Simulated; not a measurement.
The calculation used DFT PBE, scalar-relativistic, plane waves, PAW. All cells share a 420 eV cutoff and Γ-centred k meshes spaced at most about 0.3 Å⁻¹ (about 0.25 or finer for metals, 2π included). No spin polarisation.

These are static total energies at zero pressure.

Question: Order these relaxed structures of RbLa2Cl2 by energy, lowest first, with the energy over the lowest of them.
A.

```cif
data_structure
_symmetry_space_group_name_H-M 'I4/mmm'
_symmetry_Int_Tables_number 139
_cell_length_a 4.6734
_cell_length_b 4.6734
_cell_length_c 15.9598
_cell_angle_alpha 90.000
_cell_angle_beta 90.000
_cell_angle_gamma 90.000
_cell_volume 348.57
loop_
_atom_site_label
_atom_site_type_symbol
_atom_site_symmetry_multiplicity
_atom_site_Wyckoff_symbol
_atom_site_fract_x
_atom_site_fract_y
_atom_site_fract_z
_atom_site_occupancy
Rb1 Rb 2 a 0.00000 0.00000 0.00000 1
La1 La 4 d 0.00000 0.50000 0.25000 1
Cl1 Cl 4 e 0.50000 0.50000 0.11763 1
```

B.

```cif
data_structure
_symmetry_space_group_name_H-M 'I4/mmm'
_symmetry_Int_Tables_number 139
_cell_length_a 4.1217
_cell_length_b 4.1217
_cell_length_c 21.5380
_cell_angle_alpha 90.000
_cell_angle_beta 90.000
_cell_angle_gamma 90.000
_cell_volume 365.89
loop_
_atom_site_label
_atom_site_type_symbol
_atom_site_symmetry_multiplicity
_atom_site_Wyckoff_symbol
_atom_site_fract_x
_atom_site_fract_y
_atom_site_fract_z
_atom_site_occupancy
Rb1 Rb 2 a 0.00000 0.00000 0.00000 1
La1 La 4 e 0.00000 0.00000 0.30775 1
Cl1 Cl 4 e 0.00000 0.00000 0.16494 1
```

Answer: B (0 meV/atom), A (93 meV/atom). Forms: B I4/mmm; A I4/mmm. Counting Cl atoms around La and Rb (those within 1.25 times the shortest such distance or 1.15 times the sum of covalent radii; the shortest distance is added where it is long for a bond): B has Rb 2, La 5; A has Rb 8 from 3.8 Å, La 4. Both come from invented guesses.

In I4/mmm at 36.6 Å³/atom, I4/mmm at 34.9 Å³/atom an odd number of electrons in the primitive cell allows no gap without spin; a larger cell or a magnetic state could open one. A magnetic state wasn't ruled out in cells without spin, among them I4/mmm at 36.6 Å³/atom, I4/mmm at 34.9 Å³/atom. Cells relaxed within their symmetry can be saddle points. Some structure types and database cells were kept out of the candidates from the start, so a known form may be missing.
